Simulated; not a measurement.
Relaxed free-standing sheet of LaTeCl:

```yaml
crystal:
  lattice:
    - [4.48407, 0.00000, 0.00000]
    - [-2.24204, 3.88332, 0.00000]
    - [0.00000, 0.00000, 32.00000]
  periodic: [true, true, false]
  atoms:
    - { symbol: La, position: [0.00000, 0.00000, 0.49806] }
    - { symbol: Te, position: [0.33333, 0.66667, 0.55127] }
    - { symbol: Cl, position: [0.66667, 0.33333, 0.45067] }
```

The calculation used DFT PBE+D3(BJ), scalar-relativistic, plane waves, PAW. Cutoff 420 eV; k points 9×9×1 on the computed 3-atom cell (Γ-centred); Gaussian smearing, width 0.02 eV; no spin polarisation. The sheet is isolated along c (Coulomb cut-off).

(1) What do its bands look like near the Fermi level?

Spin-orbit coupling is left out, which matters for the bands of heavy elements. Empty f levels come out too low without a Hubbard U and can form the conduction band's edge or flat bands above it. The sheet is a generated trial structure of the 1T type, which may not exist.

Answers

(1) Path Γ–M–K–Γ, 16 steps a segment, one row in 4; levels in eV from the Fermi level, bands counted among those of the PAW valence electrons:

```csv
k (1/Å),point,band 15,band 16,band 17,band 18,band 19,band 20
0.000,Γ,-1.92,-1.18,-1.18,1.47,1.60,1.60
0.202,,-1.90,-1.35,-1.22,1.35,1.57,1.60
0.405,,-2.06,-1.44,-1.27,1.22,1.53,1.58
0.607,,-2.22,-1.48,-1.30,1.18,1.51,1.53
0.809,M,-2.26,-1.50,-1.31,1.18,1.50,1.51
0.926,,-2.26,-1.52,-1.34,1.22,1.49,1.50
1.042,,-2.26,-1.57,-1.40,1.29,1.47,1.49
1.159,,-2.27,-1.60,-1.45,1.36,1.43,1.48
1.276,K,-2.28,-1.60,-1.47,1.39,1.41,1.47
1.510,,-2.25,-1.55,-1.43,1.35,1.40,1.53
1.743,,-2.11,-1.42,-1.39,1.27,1.49,1.59
1.977,,-1.91,-1.37,-1.24,1.32,1.56,1.61
2.210,Γ,-1.92,-1.18,-1.18,1.47,1.60,1.60
```

Band gap: 2.36 eV.

Timing: the PBE+D3(BJ) single point behind this (3 atoms in its input) took 54 s of wall time on 2 threads of Arm Neoverse V1, with a peak memory of 0.8 GiB. The command was `dft run input.yaml --threads 2 --pin off --max-ram 5632MiB --backend cpu --events-out ev --progress --plain --runs-dir out`. The host was shared, and the program was a development build.
